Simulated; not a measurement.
Relaxed sheet of LaSb:

```
La Sb
1.0
     5.29342    0.00000    0.00000
    -2.64671    4.58423    0.00000
     0.00000    0.00000   28.00000
La Sb
1 1
Cartesian
  0.0000 3.0562 14.0048
  2.6467 1.5281 13.9952
```

Computed with DFT PBE+D3(BJ), scalar-relativistic, plane waves, PAW. Settings: cutoff 420 eV, Γ-centred mesh 6×6×1 on the computed 2-atom cell, Gaussian smearing of 0.02 eV; no spin polarisation. The sheet is isolated along c (Coulomb cut-off).

Atoms relax at each strain; gaps are the least on the k mesh and, where one was run, the band path; stress is positive in compression. Unstrained, the thickness is 0.010 Å; its gap was read on the k mesh alone and doesn't compare with the rows, so it is left out.

Task: How does it respond to strain along x (y held)?

Result: 
```tsv
strain (%)	ΔE (meV/cell)	σxx (N/m)	σyy (N/m)	gap	thickness (Å)
-2	5.6	0.30	0.32	1.37 eV	0.257
+2	8.7	-0.56	-0.52	1.43 eV	0.002
+5	51.2	-1.31	-1.16	1.44 eV	0.001
```

Spin-orbit coupling is left out, which matters for the bands of heavy elements. Empty f levels come out too low without a Hubbard U and can form the conduction band's edge or flat bands above it. The sheet is a generated trial structure of the honeycomb type, which may not exist.

Wall-clock times with 2 atoms in the input, where recorded: PBE+D3(BJ) relaxation (3 runs), 25 to 68 s each; PBE+D3(BJ) cell relaxation, 34 s. They ran on 2 threads of Intel Xeon 6975P-C (Granite Rapids). This isn't a like-for-like benchmark. The hosts were shared, so the times are rough. The program was a development build.
